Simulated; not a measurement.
**CaIO₂: settings compared**

The input file (plane waves):

```yaml
crystal:
  lattice:
    - [3.262209, 1.898052, 0.0]
    - [3.262209, -1.898052, 0.0]
    - [0.14209, 0.0, -6.460174]
  atoms:
    - { symbol: Ca, position: [0.0, 0.0, 0.0] }
    - { symbol: I, position: [0.5, 0.5, 0.5] }
    - { symbol: O, position: [0.3343, 0.3343, 0.2067] }
    - { symbol: O, position: [0.6657, 0.6657, 0.7933] }
  symmetry: { tolerance: 0.0003 }
kpoints:
  mp_grid: { grid: [6, 6, 3], shift: [0, 0, 0] }
magnetization:
  spin_polarized: false
scf:
  occupations: { method: fermi_dirac, width: 0.0422 }
hamiltonian:
  pseudopotentials: { kind: paw }
  xc: r2scan
basis:
  ecutwfc: 500
output:
  forces: true
  stress: true
  eigenvalues: true
```

Launch command:

```bash
dft run input.yaml --threads 1 --pin off --max-ram 2560MiB --backend cpu --events-out ev --progress --plain --runs-dir out
```

Origin of the cell: a known structure type with other elements, at an estimated volume, so it need not be a known compound.

Output of this run (shortened):

```
Pseudopotentials: kind: paw
Pseudopotential: Ca, paw, valence charge 10, recommended cutoff 500 eV (meta_gga), Ca.paw
Pseudopotential: I, paw, valence charge 17, recommended cutoff 500 eV (meta_gga), I.paw
Pseudopotential: O, paw, valence charge 6, recommended cutoff 500 eV (meta_gga), O.paw
Functional definition: r2SCAN
  exchange = r2scan_x(k0 = k0, k1 = k1, a1 = a1)
  correlation = r2scan_c
Crystal: 4 atoms, lattice volume = 80.001 Å³
Basis set: ecut = 500 eV, 2015 PW (Γ), exchange–correlation on 120×120×192 points (64 copies of the dense FFT grid, shifted against one another)
Bands: 24, of which v1, the nominal top of the filled ones, is band 20 counted from 1 (19 counted from 0)
Symmetry: 4 space group operations
[… 11 lines left out …]
Initial density: superposition of atomic densities (neutral atoms: chi_scale 0, normalization atom), corrected by the library's trained network
Functional: x = r2scan, c = r2scan; τ floored in thin density (d = 2e-4 eV/Å³)
SCF iter   1: F=—  HF=-10487.134284 eV  Δρ=9.20e-3  dr2=6.85e-2  dr2_τ=6.37e-2
SCF iter   2: F=—  HF=-10487.206268 eV  Δρ=6.27e-3  dr2=2.41e-2  dr2_τ=5.72e-4
SCF iter   3: F=—  HF=-10487.203297 eV  Δρ=2.79e-3  dr2=9.33e-3  dr2_τ=1.07e-4
SCF iter   4: F=—  HF=-10487.202855 eV  Δρ=1.69e-3  dr2=4.58e-3  dr2_τ=3.67e-5
SCF iter   5: F=—  HF=-10487.202257 eV  Δρ=7.69e-4  dr2=1.19e-3  dr2_τ=8.12e-6
SCF iter   6: F=—  HF=-10487.202096 eV  Δρ=3.02e-4  dr2=1.62e-4  dr2_τ=5.22e-6
SCF iter   7: F=—  HF=-10487.202070 eV  Δρ=5.14e-5  dr2=1.93e-6  dr2_τ=1.62e-7
SCF iter   8: F=—  HF=-10487.202068 eV  Δρ=8.42e-6  dr2=6.98e-8  dr2_τ=4.60e-9
SCF iter   9: F=-10487.202068 eV  HF=-10487.202068 eV  Δρ=2.83e-6  dr2=4.25e-9  dr2_τ=5.85e-10
SCF 1 converged in 9 iterations: F = -10487.202068 eV  dr2 = 4.25e-9
SCF converged after 9 iterations
Free energy (F): -10487.202068 eV
Harris-Foulkes:  -10487.202068 eV  (|F-HF|=8.40e-10)
Internal energy: -10487.166837 eV  (E = F + TS)
E sigma→0 (E₀):  -10487.184453 eV
Entropy (-TS):   -0.035231 eV (-8.808 meV/atom)
Fermi energy:    5.882190 eV
--- Per-component energies (eV) ---
  E_band       = -567.157355
  E_kinetic    = 809.864105
  E_local      = -3216.597478  (includes V_loc(G=0)·N_el)
  E_nonlocal   = 64.089647
  E_hartree    = 1418.930056
  E_xc         = -402.472750
  E_vxc        = -543.432952  (∫ρ·V_xc dr)
  E_paw        = -6016.679618  (= ΣΔE_a)
  E_vpaw       = -553.238779  (= ΣTr[D̂ρ^β])
  E_aug_tail   = 0.001823  (compensation charges beyond the density's cutoff)
  E_vtau       = 34.295511  (kinetic-family band-sum trace: ∫τ·v_τ [+ j·A + Jᵃ·Aᵃ] dr)
  E_ewald      = -3144.091128
  E_core_change = -0.211494  (= ΣΔE_core)
  E_smearing   = -0.035231  (= −TS)
  Σ components = -10487.202068   (vs F -10487.202068, Δ=0.00e0)
--- Forces (eV/Å), atoms counted from 1 ---
  atom   1  Ca    -0.000000     0.000000     0.000000
  atom   2  I      0.000000     0.000000    -0.000000
  atom   3  O      0.742166     0.000000     0.272433
  atom   4  O     -0.742166     0.000000    -0.272433
  max |Σ_I F_I| component: 0.00e0 eV/Å
--- Stress (GPa, compression-positive) ---
       -7.553330      -0.000000       6.675848
       -0.000000      -7.373215       0.000000
        6.675848       0.000000     -15.049960
  P = ⅓ Tr σ = -9.9922 GPa (-99.922 kbar)
```

The same input was run again with these changes:

1. `basis.ecutwfc` 500 → "250 eV"; `scf.convergence.dr2_threshold` default → 1.0e-08
2. `kpoints.mp_grid.grid` [6, 6, 3] → [8, 8, 4]; `scf.lower_state_search` default → "off"; `hamiltonian.xc` r2scan → pbe
3. `basis.ecutrho_ratio` default → 12; `scf.occupations.method` fermi_dirac → cold; `scf.occupations.width` 0.0422 → 0.2; `hamiltonian.pseudopotentials` { kind: paw } → { kind: nc }
4. `accuracy` default → high

```csv
run,end,SCF iterations,P (GPa),max force component (eV/Å),moment (μB),ΔE(σ→0) (meV/atom)
base,converged,9,-9.99,0.742,–,0
1,converged,10,-9.88,0.784,–,1155.88
2,converged,8,-8.03,0.645,–,–
3,converged,11,-10.17,0.782,–,–
4,converged,11,-9.99,0.742,–,0.00
```

Energies are compared only where functional, datasets, charge and starting cell are the same.

Not properties of the system: run 1 (too coarse or loose: `basis.ecutwfc` = "250 eV"), run 3 (too coarse or loose: `scf.occupations.width` = 0.2).

Caveats of the base run: no moments, though an odd count or open d shells may carry them; no spin-orbit coupling, though heavy elements are present; the k mesh is coarse if the cell is a metal.

Run 1: the cutoff lies below the datasets' advice.
Run 3: the cutoff lies below the datasets' advice; wide smearing.

The base run took 7.4 s of wall time on 1 CPU thread(s) of a shared host, from the program's own first density.
